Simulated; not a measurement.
KHg₃Pd: a two-dimensional sheet

It was reached by relaxing an invented guess, and it needn't be the stable form of this composition.

All numbers below come from DFT PBE, scalar-relativistic, plane waves, PAW. Cutoff 420 eV; k points 12×12×1 on the computed 5-atom cell (Γ-centred); Gaussian smearing, width 0.10 eV; no spin polarisation.

Only a and b repeat, and vacuum parts the sheet from its images along c.

```cif
data_structure
_symmetry_space_group_name_H-M 'P 1'
_symmetry_Int_Tables_number 1
_cell_length_a 5.7508
_cell_length_b 5.7508
_cell_length_c 29.4429
_cell_angle_alpha 90.000
_cell_angle_beta 90.000
_cell_angle_gamma 120.000
_cell_volume 843.26
loop_
_atom_site_label
_atom_site_type_symbol
_atom_site_fract_x
_atom_site_fract_y
_atom_site_fract_z
_atom_site_occupancy
K1 K 0.00000 0.00000 0.33835 1
Hg1 Hg 0.50000 0.00000 0.24115 1
Hg2 Hg 0.00000 0.50000 0.24115 1
Hg3 Hg 0.50000 0.50000 0.24115 1
Pd1 Pd 0.00000 0.00000 0.23859 1
```

Formation energies are uncorrected and refer to the elements' standard structures at the same level. The references include crystalline Hg.

```json
{"Layer group": "p6mm (No. 77)", "In-plane cell": "a = 5.751 Å, b = 5.751 Å, γ = 120.0°", "Area per atom": "5.73 Å²", "Thickness between the outermost nuclei": "2.94 Å", "Formation energy": "+0.04 eV/atom", "Band gap over mesh and path": "none (metal or semimetal)", "Density of states at the Fermi level": "1.8 states/eV per cell", "Bader charges (e)": "K1 0.57, Hg2 -0.11, Hg3 -0.11, Hg4 -0.11, Pd5 -0.23"}
```

Levels along Γ–M–K–Γ, in eV from the Fermi level, sorted by energy at each point. Points in fractions of the primitive reciprocal vectors: Γ (0.000 0.000 0.000), M (0.500 0.000 0.000), K (0.333 0.333 0.000).
```
point  k (1/Å, with 2π)  band 41  band 42  band 43  band 44  band 45  band 46  band 47
    Γ             0.000    -1.95    -1.07    -0.59     0.28     0.28     0.28     0.97
    -             0.090    -1.93    -1.02    -0.71    -0.01     0.00     0.32     1.32
    -             0.180    -1.93    -1.19    -0.86    -0.43    -0.04     0.44     1.90
    -             0.270    -1.97    -1.67    -0.81    -0.64     0.06     0.62     2.06
    -             0.360    -2.04    -1.85    -1.10    -0.35     0.14     0.87     2.22
    -             0.451    -2.06    -1.87    -1.31    -0.02     0.19     1.18     1.74
    -             0.541    -2.08    -1.88    -1.45     0.21     0.37     1.25     1.55
    M             0.631    -2.08    -1.89    -1.49     0.22     0.79     0.80     1.85
    -             0.683    -2.09    -1.89    -1.56     0.35     0.80     0.81     1.86
    -             0.735    -2.11    -1.89    -1.73     0.68     0.82     0.85     1.89
    -             0.787    -2.15    -1.90    -1.88     0.87     0.92     1.11     1.94
    -             0.839    -2.19    -1.99    -1.90     0.93     1.00     1.55     2.02
    -             0.891    -2.24    -2.07    -1.91     1.01     1.10     1.84     2.10
    -             0.943    -2.21    -2.13    -1.91     1.11     1.21     1.66     2.23
    K             0.995    -2.17    -2.17    -1.91     1.22     1.22     1.53     2.36
    -             1.099    -2.23    -2.08    -1.91     0.77     1.49     1.74     1.99
    -             1.203    -2.16    -1.95    -1.89     0.29     1.44     1.81     2.05
    -             1.307    -2.09    -1.87    -1.76    -0.14     1.05     1.70     1.95
    -             1.411    -2.02    -1.71    -1.50    -0.50     0.73     1.04     1.82
    -             1.515    -1.93    -1.15    -1.06    -0.78     0.48     0.48     1.64
    -             1.619    -1.93    -1.00    -0.74    -0.25     0.14     0.33     1.32
    Γ             1.723    -1.95    -1.07    -0.59     0.28     0.28     0.28     0.97
```

The last run used a 12×12×1 mesh for its 5-atom cell and Gaussian smearing of 0.10 eV. These runs have no spin–orbit coupling, which can matter for Hg. The cell is a metal run without spin; a magnetic state may lie lower.

Time and hardware: one of the runs behind this, the PBE single point (5 atoms in its input), took 6.5 min (wall time) on one thread of Arm Neoverse V2, with a peak memory of 1.6 GiB. The command was `dft run input.yaml --threads 1 --pin off --max-ram 2560MiB --backend cpu --events-out ev --progress --plain --runs-dir out`. The host was shared with other jobs. The program was a development build.
